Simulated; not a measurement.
Level of theory: DFT PBE, scalar-relativistic, plane waves, PAW. All cells share a 420 eV cutoff and Γ-centred k meshes spaced at most about 0.3 Å⁻¹ (about 0.25 or finer for metals, 2π included). No spin polarisation.

All energies are static (0 K, no zero-point motion).

Two relaxed structures of SrIn2Te2S2:

A.

```
CELL_PARAMETERS angstrom
-3.02335 3.02335 5.40164
3.02335 -3.02335 5.40164
3.02335 3.02335 -5.40164
ATOMIC_POSITIONS crystal
Sr 0.00000 0.00000 0.00000
In 0.25000 0.75000 0.50000
In 0.75000 0.25000 0.50000
Te 0.30640 0.30640 0.00000
Te 0.69360 0.69360 0.00000
S 0.50000 0.00000 0.50000
S 0.00000 0.50000 0.50000
```

B.

```
CELL_PARAMETERS angstrom
6.31823 -3.00563 0.00000
6.31823 3.00563 0.00000
-3.10591 0.00000 6.22054
ATOMIC_POSITIONS crystal
Sr 0.01496 0.98503 0.00000
In 0.59145 0.69317 0.49836
In 0.30684 0.40855 0.50164
Te 0.42533 0.39819 0.14805
Te 0.60181 0.57467 0.85195
S 0.87084 0.81159 0.53195
S 0.18841 0.12916 0.46805
```

**Question.** Which is lower in energy, and by how much?

**Answer.** B is lower, by 188 meV/atom. A has space group I4/mmm (No. 139), 28.2 Å³/atom and no gap on its mesh; B has space group C2 (No. 5), 33.8 Å³/atom and a gap of 1.58 eV. Counting S or Te atoms around In and Sr (for each partner element, those within 1.25 times its shortest distance or 1.15 times the sum of covalent radii, where it is the nearest in units of that sum or under 1.3), A has Sr 6, In 6 and B has Sr 6, In 4. The lower one is the more open, so pressure narrows the difference. In A, Sr has 4 S at 3.02 Å and 2 Te at 3.31 Å; In is surrounded by 2 S at 2.70 Å and 4 Te at 3.08 Å; Te has 4 In at 3.08 Å, 1 Sr at 3.31 Å and 4 S at 3.68 Å; around S lie 2 In at 2.70 Å, 2 Sr at 3.02 Å and 4 Te at 3.68 Å. In B, Sr is surrounded by 2 S at 2.96 Å and 4 Te at 3.51–3.52 Å; In has 2 S at 2.47–2.55 Å and 2 Te at 2.86–2.87 Å; around Te lie 2 In at 2.86–2.87 Å and 2 Sr at 3.51–3.52 Å; around S lie 2 In at 2.47–2.55 Å and 1 Sr at 2.96 Å. Origin: A, invented; B, invented, then shaken at random and relaxed again.

These runs have no spin–orbit coupling, which can matter for Te. Kohn–Sham gaps at this level usually fall short of measured ones. The missing spin–orbit coupling can work the other way here. Cells relaxed within their symmetry can be saddle points.
